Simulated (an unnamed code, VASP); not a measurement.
One calculation of Ge, two programs

```
Ge
1.0
     0.00000    2.28992    2.28992
     2.28992    0.00000    2.28992
     2.28992    2.28992    0.00000
Ge
1
Direct
  0.00000 0.00000 0.00000
```

Alike in both runs: task relaxation of cell and atoms; functional PBEsol; k mesh 6 × 6 × 6; occupations gaussian, width 0.1 eV; no spin polarisation.

|  | VASP | unnamed code |
| --- | --- | --- |
| version | VASP 6.6.1 | unnamed code |
| potentials or method | VASP PAW PBE potentials, release 64 (Ge_d) | scalar-relativistic, plane waves, PAW |
| plane-wave cutoff (eV) | 600 | 420 |
| valence electrons in the cell | 14 | 14 |

```csv
,VASP,unnamed code,unnamed code less VASP
"gap on the k mesh at the Fermi level, each at its own relaxed structure (eV)",none,none,-
relaxed volume (Å³/atom),19.19,19.25,+0.067
relaxed cell length with the largest relative difference (Å),3.005,3.008,+0.0035
energy change over the relaxation (meV/atom),-178,-179,-0.6
```

A gap of «none» marks a metal or a gap that the smearing closes.

Caveats: the k mesh is coarse (spacing up to 0.40 Å⁻¹), so the values aren't converged; the volume moved by over 15 % (VASP); the PAW data sets were made with another functional, which shifts forces and pressure a little (VASP).
